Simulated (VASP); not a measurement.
Here is a VASP 6.6.1 calculation.

INCAR

```
ALGO     = Fast           # electronic algorithm
DIPOL    = 0.5 0.5 0.500
EDIFF    = 1E-6           # SCF threshold, eV
EDIFFG   = -0.02          # ionic threshold
ENCUT    = 520            # plane-wave cutoff, eV
GGA      = PS             # functional
IBRION   = 2              # ionic algorithm
IDIPOL   = 3            
ISIF     = 2              # what is computed and relaxed
ISMEAR   = 1              # smearing method
KPAR     = 2            
LASPH    = T              # aspherical terms in the spheres
LCHARG   = F              # write CHGCAR
LDIPOL   = T            
LREAL    = F              # projectors in reciprocal space
LWAVE    = F              # write WAVECAR
NELM     = 120            # most SCF steps
NSW      = 90             # ionic steps
PREC     = Accurate       # precision mode
SIGMA    = 0.1            # smearing width, eV
```

Contents of KPOINTS:

```
k-points
0
Gamma
  11 11 1
```

The input POSCAR:

```
NbN
1.0
    3.0953599700      0.0000000000      0.0000000000
    0.0000000000      3.0953599700      0.0000000000
    0.0000000000      0.0000000000     25.5093316900
Nb N
4 4
Selective dynamics
Direct
    0.0000000000      0.0000000000      0.3712971000  F F F
    0.5000000000      0.5000000000      0.4570990300  T T T
    1.0000000000      1.0000000000      0.5429009700  T T T
    0.5000000000      0.5000000000      0.6287029000  T T T
    0.5000000000      0.5000000000      0.3712971000  F F F
    0.0000000000      1.0000000000      0.4570990300  T T T
    0.5000000000      0.5000000000      0.5429009700  T T T
    0.0000000000      1.0000000000      0.6287029000  T T T
```

Potentials or basis: VASP PAW PBE potentials, release 64 (Nb_sv, N).

Command:

```bash
$ cat potpaw_PBE.64/Nb_sv/POTCAR potpaw_PBE.64/N/POTCAR > POTCAR
$ mpirun -np 2 vasp_std > vasp.out
```

Question: Predict the band gap on the k mesh.

Answer: None (metal or under the smearing width).

Question: Estimate the energy gained by relaxing.

Answer: 51.5 meV/atom.

The path:
| step | energy change (eV) | largest force (eV/Å) | pressure (GPa) |
| --- | --- | --- | --- |
| 1 | 0.0000 | 2.4889 | -3.84 |
| 2 | -0.3329 | 2.0621 | -3.10 |
| 3 | -0.3357 | 2.0122 | -2.97 |
| 4 | -0.3889 | 1.9074 | -3.24 |
| 5 | -0.4009 | 1.8122 | -3.39 |
| 6 | -0.4079 | 1.8842 | -3.39 |
| 7 | -0.4108 | 1.9373 | -3.37 |
| 8 | -0.4115 | 1.9500 | -3.27 |
| 9 | -0.4116 | 1.9426 | -3.30 |
| 10 | -0.4118 | 1.9497 | -3.29 |

Caveat: the PAW data sets were made with another functional, which shifts forces and pressure a little.

Timing: the PBEsol relaxation behind this (8 atoms in its input) needed 39 min of wall time on 2 MPI ranks of Intel Xeon Platinum 8259CL (Skylake/Cascade Lake). The host was shared, so the time is rough.
